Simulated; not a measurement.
# Settings compared: LaNiAsO

Launch command:

```bash
dft run input.yaml --threads 1 --pin off --max-ram 2560MiB --backend cpu --events-out ev --progress --plain --runs-dir out
```

Input:

```yaml
crystal:
  lattice:
    - [4.162566, 0.0, 0.0]
    - [0.0, 4.162566, 0.0]
    - [0.0, 0.0, 8.333156]
  atoms:
    - { symbol: La, position: [0.25, 0.25, 0.1531] }
    - { symbol: La, position: [0.75, 0.75, 0.8469] }
    - { symbol: Ni, position: [0.75, 0.25, 0.5] }
    - { symbol: Ni, position: [0.25, 0.75, 0.5] }
    - { symbol: O, position: [0.75, 0.25, 0.0] }
    - { symbol: O, position: [0.25, 0.75, 0.0] }
    - { symbol: As, position: [0.25, 0.25, 0.626] }
    - { symbol: As, position: [0.75, 0.75, 0.374] }
  symmetry: { tolerance: 0.0003 }
kpoints:
  mp_grid: { grid: [4, 4, 2], shift: [0, 0, 0] }
magnetization:
  spin_polarized: false
scf:
  occupations: { method: fermi_dirac, width: 0.0152 }
hamiltonian:
  pseudopotentials: { kind: paw }
  xc: pbe
basis:
  ecutwfc: 420
output:
  forces: true
  stress: true
  eigenvalues: true
```

Origin of the cell: a known structure type with other elements, at an estimated volume, so it need not be a known compound.

Output of this run (shortened):

```
Pseudopotentials: kind: paw
Pseudopotential: La, paw, valence charge 11, recommended cutoff 420 eV (normal), La.paw
Pseudopotential: Ni, paw, valence charge 18, recommended cutoff 420 eV (normal), Ni.paw
Pseudopotential: O, paw, valence charge 6, recommended cutoff 420 eV (normal), O.paw
Pseudopotential: As, paw, valence charge 15, recommended cutoff 420 eV (normal), As.paw
Functional definition: PBE
  exchange = pbe_x(kappa = kappa, mu = beta*pi^2/3)
  correlation = pbe_c(beta = beta)
Crystal: 8 atoms, lattice volume = 144.388 Å³
Basis set: ecut = 420 eV, 2787 PW (Γ), exchange–correlation on 60×60×120 points (8 copies of the dense FFT grid, shifted against one another)
Bands: 60, of which v1, the nominal top of the filled ones, is band 50 counted from 1 (49 counted from 0)
Symmetry: 16 space group operations
[… 10 lines left out …]
Initial density: superposition of atomic densities (neutral atoms: chi_scale 0, normalization atom), corrected by the library's trained network
Functional: x = pbe(κ = 0.804, μ = 0.219515), c = pbe(β = 0.066725)
SCF iter   1: F=—  HF=-35036.688465 eV  Δρ=3.66e-3  dr2=1.75e-2
SCF iter   2: F=—  HF=-35036.688231 eV  Δρ=1.89e-3  dr2=4.70e-3  defer=43
SCF iter   3: F=—  HF=-35036.688544 eV  Δρ=5.30e-4  dr2=3.30e-4  defer=43
SCF iter   4: F=—  HF=-35036.688485 eV  Δρ=1.38e-4  dr2=3.74e-5  defer=43
SCF iter   5: F=—  HF=-35036.688463 eV  Δρ=5.79e-5  dr2=8.45e-6  defer=43
SCF iter   6: F=—  HF=-35036.688463 eV  Δρ=2.73e-5  dr2=1.02e-6  defer=43
SCF iter   7: F=—  HF=-35036.688463 eV  Δρ=2.24e-5  dr2=4.95e-7  defer=43
SCF iter   8: F=-35036.688462 eV  HF=-35036.688462 eV  Δρ=9.27e-6  dr2=6.96e-8
SCF 1 converged in 8 iterations: F = -35036.688462 eV  dr2 = 6.96e-8
SCF converged after 8 iterations
Free energy (F): -35036.688462 eV
Harris-Foulkes:  -35036.688462 eV  (|F-HF|=6.90e-8)
Internal energy: -35036.683447 eV  (E = F + TS)
E sigma→0 (E₀):  -35036.685955 eV
Entropy (-TS):   -0.005015 eV (-0.627 meV/atom)
Fermi energy:    12.154579 eV
--- Per-component energies (eV) ---
  E_band       = -1220.411728
  E_kinetic    = 1507.420078
  E_local      = -17721.061568  (includes V_loc(G=0)·N_el)
  E_nonlocal   = 228.246565
  E_hartree    = 8215.316476
  E_xc         = -755.241621
  E_vxc        = -861.981137  (∫ρ·V_xc dr)
  E_paw        = -18089.384842  (= ΣΔE_a)
  E_vpaw       = -803.707898  (= ΣTr[D̂ρ^β])
  E_aug_tail   = 0.005868  (compensation charges beyond the density's cutoff)
  E_ewald      = -8421.984403
  E_smearing   = -0.005015  (= −TS)
  Σ components = -35036.688462   (vs F -35036.688462, Δ=0.00e0)
--- Forces (eV/Å), atoms counted from 1 ---
  atom   1  La     0.000000     0.000000    -1.184824
  atom   2  La     0.000000     0.000000     1.184824
  atom   3  Ni     0.000000     0.000000     0.000000
  atom   4  Ni     0.000000     0.000000     0.000000
  atom   5  O      0.000000     0.000000     0.000000
  atom   6  O      0.000000     0.000000     0.000000
  atom   7  As     0.000000     0.000000     0.918612
  atom   8  As     0.000000     0.000000    -0.918612
  max |Σ_I F_I| component: 0.00e0 eV/Å
--- Stress (GPa, compression-positive) ---
       -2.765296       0.000000       0.000000
        0.000000      -2.765296       0.000000
        0.000000       0.000000      -1.468365
  P = ⅓ Tr σ = -2.3330 GPa (-23.330 kbar)
```

The same input was run again with these changes:

1. `hamiltonian.pseudopotentials` { kind: paw } → { kind: nc }
2. `basis.ecutrho_ratio` default → 8; `scf.n_extra_bands` default → 16; `accuracy` default → medium
3. `basis.ecutwfc` 420 → "550 eV"; `kpoints.mp_grid.grid` [4, 4, 2] → [3, 3, 1]
4. `scf.max_iter` default → 1

| run | end | SCF iterations | P (GPa) | max force component (eV/Å) | gap on mesh (eV) | moment (μB) | ΔE(σ→0) (meV/atom) |
| --- | --- | --- | --- | --- | --- | --- | --- |
| base | converged | 8 | -2.33 | 1.185 | none | – | 0 |
| 1 | converged | 12 | -6.97 | 0.946 | none | – | – |
| 2 | converged | 8 | -2.33 | 1.185 | none | – | 0.00 |
| 3 | converged | 8 | -2.19 | 0.958 | – | – | -0.07 |
| 4 | SCF not converged | 1 | – | – | – | – | – |

Energies are compared only where functional, datasets, charge and starting cell are the same.

Not properties of the system: run 3 (too coarse or loose: `kpoints.mp_grid.grid` = [3, 3, 1]).

Caveats of the base run: no spin polarisation, so a magnetic state may lie lower; no spin-orbit coupling, though heavy elements are present; the k mesh is coarse if the cell is a metal.

Run 1: the cutoff lies below the datasets' advice.

Time of the base run: 6.5 s on 1 thread of Intel(R) Xeon(R) Platinum 8488C (Sapphire Rapids), on a shared host, peak memory 0.54 GiB, from the program's own first density.
